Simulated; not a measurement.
**All-electron DFT: NaSrAl**

This is NaSrAl placed on the sites of a rock-salt lattice with a pair of atoms on one site, one site taken by a third element (a generated, not necessarily known, phase), then sheared and rattled.

Level of theory: PBE (full-potential LAPW, scalar-relativistic, cores by Dirac's equation, point nuclei). Sampling: 2×2×2 (half-step shift) mesh with 0.15 eV Fermi–Dirac smearing (a coarse mesh, not converged over the zone). For a metal, stress, forces and moments on so few k-points can be far from the converged ones. On this fcc-type cell the shift lowers the mesh's symmetry. No spin polarisation. Labels count atoms in the order given.

```
Na Sr Al
1.0
    -4.22958    0.00583    3.98449
     0.09864    4.47889    4.08896
    -4.23197    4.37681    0.00344
Na Sr Al
1 1 1
Direct
  0.98263 0.40167 0.78007
  0.38924 0.79461 0.11344
  0.60794 0.03314 0.29092
```

```json
{"atom": "Na1", "Fx (eV/Å)": "0.182", "Fy (eV/Å)": "-0.241", "Fz (eV/Å)": "0.032"}
{"atom": "Sr2", "Fx (eV/Å)": "0.338", "Fy (eV/Å)": "-0.345", "Fz (eV/Å)": "-0.366"}
{"atom": "Al3", "Fx (eV/Å)": "-0.520", "Fy (eV/Å)": "0.586", "Fz (eV/Å)": "0.333"}
```

Stress xx yy zz yz xz xy in GPa, positive in compression: -0.76 -0.44 -0.49 0.62 -0.61 -0.19.

```
Pressure      : -0.56 GPa
Largest force : 0.852 eV/Å
```
